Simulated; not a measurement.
Computed with an electronic-structure code, DFT PBE, scalar-relativistic, plane waves, PAW. Settings: cutoff 420 eV, Γ-centred meshes spaced at most about 0.3 Å⁻¹ (2π included), Gaussian smearing. No spin polarisation.

Temperature and zero-point effects are left out.

Compare these two cells of SnGe3Te4, each relaxed at this level.

A.

```
Sn Ge Te
1.0
     2.14668    1.23939   14.70927
    -2.14668    1.23939   14.70927
     0.00000   -2.47878   14.70927
Sn Ge Te
1 3 4
Direct
  0.99940 0.99940 0.99940
  0.49950 0.49950 0.49950
  0.75238 0.75238 0.75238
  0.24671 0.24671 0.24671
  0.13295 0.13295 0.13295
  0.38587 0.38587 0.38587
  0.88021 0.88021 0.88021
  0.62698 0.62698 0.62698
```

B.

```
Sn Ge Te
1.0
     4.34322    0.00000    0.00000
     0.00000    4.39050    0.00000
     0.00000    0.00000   12.86960
Sn Ge Te
1 3 4
Direct
  0.50000 0.50000 0.14267
  0.00000 0.50000 0.65517
  0.00000 0.00000 0.34642
  0.50000 0.00000 0.84808
  0.50000 0.50000 0.37063
  0.00000 0.50000 0.86684
  0.00000 0.00000 0.13313
  0.50000 0.00000 0.63707
```

Task: Which would you expect to be lower, and how large is the difference?

Result: A is lower, by 58 meV/atom. A has Sn and Ge ordered on rock salt sites, space group R3m (No. 160), 29.4 Å³/atom and a gap of 0.53 eV on its mesh; B has space group Pmm2 (No. 25), 30.7 Å³/atom and a gap of 0.34 eV. Counting Te atoms around Ge and Sn (those within 1.25 times the shortest such distance or 1.15 times the sum of covalent radii, 1.27 where that leaves under three; a plus sign parts nearer from farther groups), A has Sn 3+3, Ge 3+3 and B has Sn 5, Ge 1+4. In A, around Sn lie 3 Te at 3.02 Å and 3 Te at 3.41 Å; Ge on its first site has 3 Te at 2.88 Å and 3 Te at 3.24 Å; Te on its first site has 3 Ge at 2.88 Å and 3 Ge at 3.24 Å; 5 more sites not described. In B, Sn is surrounded by 5 Te at 2.93–3.09 Å; Ge on its first site has 1 Te at 2.72 Å and 4 Te at 3.10 Å; Te on its first site is surrounded by 1 Sn at 2.93 Å and 4 Ge at 3.10 Å; 5 more sites not described. Both come from invented guesses.

No dispersion correction is applied, so the spacing and binding between layers, chains or molecules are poorly described (Pmm2), and this can change margins and order among such cells. These runs have no spin–orbit coupling, which can matter for Te. Kohn–Sham gaps at this level usually fall short of measured ones. The missing spin–orbit coupling can work the other way here. Cells relaxed within their symmetry can be saddle points.
